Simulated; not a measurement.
The elements of this relaxed trial crystal are hidden behind letters.

```
lattice vectors (Å)
   2.8211    1.6288    3.6600
  -2.8211    1.6288    3.6600
   0.0000   -3.2575    3.6600
fractional positions
X 0.0088 0.0088 0.3209
X 0.7841 0.7841 0.3237
X 0.9912 0.9912 0.6791
X 0.2159 0.2159 0.6763
X 0.6791 0.9912 0.9912
X 0.6763 0.2159 0.2159
X 0.3209 0.0088 0.0088
X 0.3237 0.7841 0.7841
X 0.9912 0.6791 0.9912
X 0.2159 0.6763 0.2159
X 0.0088 0.3209 0.0088
X 0.7841 0.3237 0.7841
Z 0.4213 0.4213 0.4213
Z 0.5787 0.5787 0.5787
```

All numbers below come from DFT PBE, scalar-relativistic, plane waves, PAW. Plane waves to 420 eV, a 6×6×6 mesh through Γ for the 14-atom cell and 0.10 eV Gaussian smearing; no spin polarisation.

- Space group: R-3m (No. 166)
- Conventional cell: a = 5.642 Å, c = 10.980 Å
- Volume per atom: 7.21 Å³
- Density: 2.53 g/cm³
- Formation energy: +0.03 eV/atom
- Gap on the 6×6×6 mesh of the 14-atom cell: 0 eV (a metal)

Energies are uncorrected and count from the elements' standard states at the same level.

Question: X is a p-block element of period 2 and Z is a p-block element of period 2. Which elements are they?

Answer: X = B, Z = C, so the formula is B6C. Density times volume gives a mean mass of 2.53 × 7.21/1.6605 = 11.0 u per atom, and this set has 11.0 u. Among the elements that the hints allow, noble gases aside, only these give it. Around B on its first site lie 6 B at 1.70–1.79 Å; around B on its second site lie 1 C at 1.60 Å, 3 B at 1.75–1.79 Å and 2 B at 1.93 Å; C is surrounded by 3 B at 1.60 Å and 1 C at 1.73 Å.

A structure relaxed within its symmetry needn't be a true minimum. Another cell of the same search, in R-3m, lies 50 meV/atom lower, so this cell isn't the stable form at this level.

Wall time of the runs with 14 atoms in the input, where recorded: PBE single point (2 runs), 31 s each; PBE cell relaxation (3 runs), 30 to 61 s each. They ran on one thread of Arm Neoverse V1. Launch command: `dft run input.yaml --threads 1 --pin off --max-ram 2560MiB --backend cpu --events-out ev --progress --plain --runs-dir out`. The times give a sense of scale, and aren't a controlled comparison. The hosts were shared, so the times are rough. The program was a development build.
